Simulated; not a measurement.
Relaxed sheet of SiPbCl₂ (a trial structure of the chair type), cell area A = 18.065 Å²:

```
Si Pb Cl
1.0
     4.56721    0.00000    0.00000
    -2.28361    3.95532    0.00000
     0.00000    0.00000   34.73333
Si Pb Cl
1 1 2
Cartesian
  0.0000 2.6369 16.3526
  2.2836 1.3184 15.6453
  0.0000 2.6369 18.4501
  2.2836 1.3184 13.2020
```

Theory: DFT PBE+D3(BJ), scalar-relativistic, plane waves, PAW. Settings: cutoff 420 eV, Γ-centred mesh 12×12×1 on the computed 4-atom cell, Gaussian smearing of 0.10 eV; no spin polarisation. The sheet is isolated along c (Coulomb cut-off).

Under biaxial strain, atoms relaxed, stress positive in compression; ΔE is the free energy at this smearing, of which the stress is the derivative:

```
strain (%)  σxx (N/m)  σyy (N/m)  ΔE (meV/cell) thickness (Å)
        -2      0.673      0.673          14.23          5.277
        +2     -0.505     -0.505          12.29          5.225
```

Problem. Which in-plane elastic constants follow from the stresses?

Solution. With εxx = εyy = ε the tension along x is (C11 + C12)ε. The central difference gives C11 + C12 = (0.673 − (-0.505))/0.04 = 29.4 N/m and C22 + C12 = 29.4 N/m. The layer modulus for a change of area, (C11 + C22 + 2C12)/4, is 14.7 N/m.

Problem. Do the energies agree?

Solution. The second difference [ΔE(−ε) + ΔE(+ε)]/(A·ε²) = (14.23 + 12.29) meV/(18.065 Å² × 0.0004) × 16.02 N/m per eV/Å² = 58.8 N/m should equal C11 + C22 + 2C12 = 58.9 N/m; they differ by 0.2 %, so the two routes agree. The stress in compression and in tension differ in size because of the third-order constants.

Problem. The unstrained thickness between the outer atoms is 5.248 Å. How does it respond?

Solution. d ln t/dε = (5.225 − 5.277)/(5.248 × 0.04) = -0.25: the sheet thins as it is stretched, as its bonds turn towards the plane.

Wall times with 4 atoms in the input, where recorded: PBE+D3(BJ) relaxation (5 runs), 89 s to 2.1 min each; PBE+D3(BJ) cell relaxation, 2.7 min. They ran on one thread (processor not recorded). Launch command: `dft run input.yaml --threads 1 --pin off --max-ram 3072MiB --backend cpu --events-out ev --progress --plain --runs-dir out`. This isn't a like-for-like benchmark. The program was a development build.
